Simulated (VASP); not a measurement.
# Mo, Hubbard U by linear response: which settings are enough?

Mo, Im-3m (no. 229), 8 atoms in the cell. PBE, linear-response Hubbard U; PAW potentials Mo_sv (PBE set). VASP 6.6.1.

Wanted: U within 0.4 eV.

Shifted element: Mo; Shifted shell (l): 2; Shifts (eV): -0.2, 0.2.

POSCAR:
```
Mo
1.0
   -3.1676179438      3.1676179438      3.1676179438
    3.1676179438     -3.1676179438      3.1676179438
    3.1676179438      3.1676179438     -3.1676179438
Mo Mo
1 7
Direct
    0.0000000000      0.0000000000      0.0000000000
    0.0000000000      0.0000000000      0.5000000000
    0.0000000000      0.5000000000      0.0000000000
    0.0000000000      0.5000000000      0.5000000000
    0.5000000000      0.0000000000      0.0000000000
    0.5000000000      0.0000000000      0.5000000000
    0.5000000000      0.5000000000      0.0000000000
    0.5000000000      0.5000000000      0.5000000000
```

The series start from Electronic algorithm: Normal; Projectors in real space: false; SCF threshold (eV): 1e-6; Cutoff (eV): 430; k-point spacing (1/Å): 0.3; Supercell: 2x2x2. Each series keeps the choices made before it, and each single choice may use up half of a tolerance. Times cover all steps of a run.

## Electronic algorithm

| Electronic algorithm | U (eV) | Time (s) |
|---|---|---|
| Normal | 3.05 | 101 |
| Fast | 3.05 | 137 |

Chosen: Normal; no other choice that stays within half of the tolerance saves 30 % of the time.

## Projectors in real space

| Projectors in real space | U (eV) | Time (s) |
|---|---|---|
| false | 3.05 | 101 |
| Auto | 3.05 | 337 |

Chosen: false.

## SCF threshold (eV)

| SCF threshold (eV) | U (eV) | Time (s) |
|---|---|---|
| 0.0001 | 2.85 | 69 |
| 1e-5 | 3.05 | 86 |
| 1e-6 | 3.05 | 101 |
| 1e-7 (reference) | 3.05 | 131 |

Chosen: 1e-5, the loosest value from which every tighter one stays within half of the tolerance.

## Cutoff (eV)

| Cutoff (eV) | U (eV) | Time (s) |
|---|---|---|
| 300 | 3.13 | 60 |
| 360 | 3.10 | 85 |
| 430 | 3.05 | 86 |
| 520 | 3.05 | 116 |
| 600 (reference) | 3.06 | 160 |

Chosen: 300.

## k-point spacing (1/Å)

| k-point spacing (1/Å) | U (eV) | Time (s) |
|---|---|---|
| 0.4 | 3.15 | 48 |
| 0.3 | 3.13 | 60 |
| 0.24 | 3.27 | 86 |
| 0.19 (reference) | 3.22 | 117 |

Chosen: 0.4.

## Supercell

| Supercell | U (eV) | Time (s) |
|---|---|---|
| 1x1x1 | 0.65 | 12 |
| 2x2x2 | 3.15 | 48 |
| 3x3x3 (reference) | 3.34 | 462 |

Chosen: 2x2x2.

## All choices together

| Input | U (eV) | Time (s) |
|---|---|---|
| the smallest cell (naive) | 0.67 | 14 |
| chosen settings | 3.15 | 48 |
| reference settings throughout | 3.20 | 4790 |

The tolerance is met.

## The input

INCAR.step1:
```
PREC = Accurate
ENCUT = 300
EDIFF = 1E-5
NELM = 200
ALGO = Normal
ISMEAR = 1
SIGMA = 0.1
LREAL = F
LASPH = T
LMAXMIX = 4
LORBIT = 11
LWAVE = T
LCHARG = T
GGA = PE
ISPIN = 2
MAGMOM = 0 0 0 0 0 0 0 0
AMIX = 0.2
BMIX = 1E-4
AMIX_MAG = 0.8
BMIX_MAG = 1E-4
```

INCAR.step2, as INCAR.step1 but for:
```
- LWAVE = T
- LCHARG = T
+ LWAVE = F
+ LCHARG = F
+ LDAU = T
+ LDAUTYPE = 3
+ LDAUL = 2 -1
+ LDAUU = -0.2 0
+ LDAUJ = -0.2 0
+ LDAUPRINT = 1
+ ISTART = 1
+ ICHARG = 11
```

INCAR.step3, as INCAR.step2 but for:
```
- ICHARG = 11
+ ICHARG = 1
```

INCAR.step4, as INCAR.step3 but for:
```
- LDAUU = -0.2 0
- LDAUJ = -0.2 0
- ICHARG = 1
+ LDAUU = 0.2 0
+ LDAUJ = 0.2 0
+ ICHARG = 11
```

INCAR.step5, as INCAR.step4 but for:
```
- ICHARG = 11
+ ICHARG = 1
```

KPOINTS:
```
Automatic mesh
0
Gamma
  4 4 4
  0 0 0
```

Commands (each step's output is kept before the next begins):
```
cat potpaw_PBE.64/Mo_sv/POTCAR potpaw_PBE.64/Mo_sv/POTCAR > POTCAR
cp INCAR.step1 INCAR
mpirun -np 8 vasp_std > vasp.out
cp CHGCAR CHGCAR.0
cp WAVECAR WAVECAR.0
cp INCAR.step2 INCAR
mpirun -np 8 vasp_std > vasp.out
cp CHGCAR.0 CHGCAR
cp WAVECAR.0 WAVECAR
cp INCAR.step3 INCAR
mpirun -np 8 vasp_std > vasp.out
cp CHGCAR.0 CHGCAR
cp WAVECAR.0 WAVECAR
cp INCAR.step4 INCAR
mpirun -np 8 vasp_std > vasp.out
cp CHGCAR.0 CHGCAR
cp WAVECAR.0 WAVECAR
cp INCAR.step5 INCAR
mpirun -np 8 vasp_std > vasp.out
```

Limits: The slopes are limited by the printed digits (0.001 electrons) and by how far each density was converged; images of the shifted atom lie 5.5 Å apart.

The chosen input took VASP 6.6.1 48 s on 8 cores (Intel Xeon 6975P-C (Granite Rapids)), a shared host.
